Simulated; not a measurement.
# Li3ReBi: before and after

These are results of an electronic-structure code, DFT PBE, scalar-relativistic, plane waves, PAW, not measurements. Settings: cutoff 420 eV, Γ-centred meshes no coarser than 0.19 Å⁻¹ for metals and 0.3 Å⁻¹ for insulators (2π included), Gaussian smearing.

The start was the cubic perovskite type (Pm-3m, No. 221), relaxed within its symmetry. A cell of 5 atoms (1 times the primitive one) was then disturbed at random, relaxed without symmetry and relaxed once more on a fine mesh. The k mesh leaves about 4 meV/atom of noise in metals. Spin–orbit coupling is left out.

Before:

```cif
data_structure
_symmetry_space_group_name_H-M 'Pm-3m'
_symmetry_Int_Tables_number 221
_cell_length_a 4.8222
_cell_length_b 4.8222
_cell_length_c 4.8222
_cell_angle_alpha 90.000
_cell_angle_beta 90.000
_cell_angle_gamma 90.000
_cell_volume 112.13
loop_
_atom_site_label
_atom_site_type_symbol
_atom_site_symmetry_multiplicity
_atom_site_Wyckoff_symbol
_atom_site_fract_x
_atom_site_fract_y
_atom_site_fract_z
_atom_site_occupancy
Li1 Li 3 c 0.00000 0.50000 0.50000 1
Re1 Re 1 a 0.00000 0.00000 0.00000 1
Bi1 Bi 1 b 0.50000 0.50000 0.50000 1
```

After:

```cif
data_structure
_symmetry_space_group_name_H-M 'Cm'
_symmetry_Int_Tables_number 8
_cell_length_a 9.7411
_cell_length_b 3.5041
_cell_length_c 6.8062
_cell_angle_alpha 90.000
_cell_angle_beta 133.408
_cell_angle_gamma 90.000
_cell_volume 168.78
loop_
_atom_site_label
_atom_site_type_symbol
_atom_site_symmetry_multiplicity
_atom_site_Wyckoff_symbol
_atom_site_fract_x
_atom_site_fract_y
_atom_site_fract_z
_atom_site_occupancy
Li1 Li 2 a 0.67696 0.00000 0.28246 1
Li2 Li 2 a 0.09840 0.00000 0.47074 1
Li3 Li 2 a 0.81699 0.50000 0.12212 1
Re1 Re 2 a 0.37802 0.50000 0.87407 1
Bi1 Bi 2 a 0.02962 0.50000 0.75060 1
```

Task: Is this a distortion of the same structure or a reconstruction, and what lowers the energy?

Result: A reconstruction, from Pm-3m (No. 221) to Cm (No. 8). Li–Li bonds form, at 2.58 Å where the closest pair was 3.41 Å apart; Li–Re bonds form, at 2.77 Å where the closest pair was 3.41 Å apart; each Bi has on average 9 Li contacts in place of 6, longer on average (2.41 → 3.01 Å); Bi–Re bonds form, at 2.77 Å.

Task: What does it gain?

Result: 1138 meV/atom, with the volume going from 22.43 to 16.88 Å³/atom. Against the elements the energy goes from 1.45 to 0.31 eV/atom, so the compound stays hypothetical.

Cost: 4 runs of about 23 core-minutes in all, on Arm Neoverse V2 (shared hosts).